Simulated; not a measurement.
Method: DFT PBE, scalar-relativistic, plane waves, PAW, and for the lanthanide a 4f-in-core norm-conserving potential. Settings: cutoff 690 eV, Γ-centred meshes spaced at most about 0.3 Å⁻¹, and about 0.25 Å⁻¹ or finer for metals (2π included), Gaussian smearing. No spin polarisation.

These are static total energies at zero pressure.

Question: Order these relaxed structures of Na₃SmF by energy, lowest first, with the energy over the lowest of them.
1. Space group P-6m2 (No. 187), hexagonal, a = 4.645 Å, c = 10.386 Å. Around Na on a site of symmetry -6m2 lie 3 Sm at 2.68 Å; Na on a site of symmetry 3m has 1 Na at 3.01 Å, 3 F at 3.08 Å and 1 Sm at 3.69 Å; around Sm lie 3 Na at 2.68 Å and 2 Na at 3.69 Å; F has 6 Na at 3.08 Å.
2. Space group Pm-3m (No. 221), cubic, a = 5.089 Å. Around Na lie 2 F at 2.54 Å, 4 Sm at 3.60 Å and 8 Na at 3.60 Å; Sm has 12 Na at 3.60 Å; F is surrounded by 6 Na at 2.54 Å.

Answer: 2 (0 meV/atom), 1 (679 meV/atom). Forms: cell 2 antiperovskite type, Pm-3m; cell 1 P-6m2. Counting Na or Sm atoms around F (for each partner element, those within 1.25 times its shortest distance or 1.15 times the sum of covalent radii, where it is the nearest in units of that sum or under 1.3; the shortest distance is added where it exceeds 1.18 times the sum of covalent radii): cell 2 has F 6; cell 1 has F 6 from 3.1 Å. Both come from invented guesses.

Cells relaxed within their symmetry can be saddle points. Some types were kept out of the candidates beforehand, so the set may lack a known form.

The lanthanide is trivalent by construction, without f bands, f moments or other valences.
